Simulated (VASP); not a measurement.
ZnCdS2:

```
Zn Cd S
1.0
    -2.81000    2.81000    5.62000
     2.81000   -2.81000    5.62000
     2.81000    2.81000   -5.62000
Zn Cd S
2 2 4
Direct
  0.00000 0.00000 0.00000
  0.75000 0.25000 0.50000
  0.50000 0.50000 0.00000
  0.25000 0.75000 0.50000
  0.09500 0.12500 0.47000
  0.65500 0.62500 0.53000
  0.87500 0.34500 0.97000
  0.37500 0.90500 0.03000
```

The cell was built by a generator and needn't be a form met in nature.

| Quantity | Value |
| --- | --- |
| Program | VASP 6.6.1 |
| Task | relaxation of cell and atoms |
| Functional | PBE |
| Potentials or basis | VASP PAW PBE potentials, release 64 (Zn, Cd, S) |
| Cutoff | 520 eV |
| k mesh | 4 × 4 × 4 |
| Occupations | gaussian, width 0.15 eV |
| Spin | no spin polarisation |

At the start: pressure 2.2 GPa; volume 22.19 Å³/atom.

Q: Where does the relaxation end?

A: Over 3 steps the energy falls by 5.5 meV/atom and the volume is 23.00 Å³/atom (+3.6 %); space group I-42d (No. 122, to 0.05 Å).

The path:
| step | energy change (eV) | largest force (eV/Å) | pressure (GPa) | volume (Å³) |
| --- | --- | --- | --- | --- |
| 1 | 0.0000 | 0.0067 | 2.19 | 177.50 |
| 2 | -0.0414 | 0.0213 | -0.45 | 185.40 |
| 3 | -0.0440 | 0.0149 | 0.06 | 183.97 |

Final structure:
```
Zn Cd S
1.0
    -2.84601    2.84601    5.67827
     2.84601   -2.84601    5.67827
     2.84601    2.84601   -5.67827
Zn Cd S
2 2 4
Direct
  0.00000 0.00000 0.00000
  0.75000 0.25000 0.50000
  0.50000 0.50000 0.00000
  0.25000 0.75000 0.50000
  0.09495 0.12500 0.46995
  0.65505 0.62500 0.53005
  0.87500 0.34495 0.96995
  0.37500 0.90505 0.03005
```

Timing: the PBE cell relaxation behind this (8 atoms in its input) took 41 s of wall time on 4 MPI ranks of AMD EPYC 9R14 (Zen 4). Launch command: `mpirun -np 4 vasp_std > vasp.out`. The host was shared, so the time is rough.
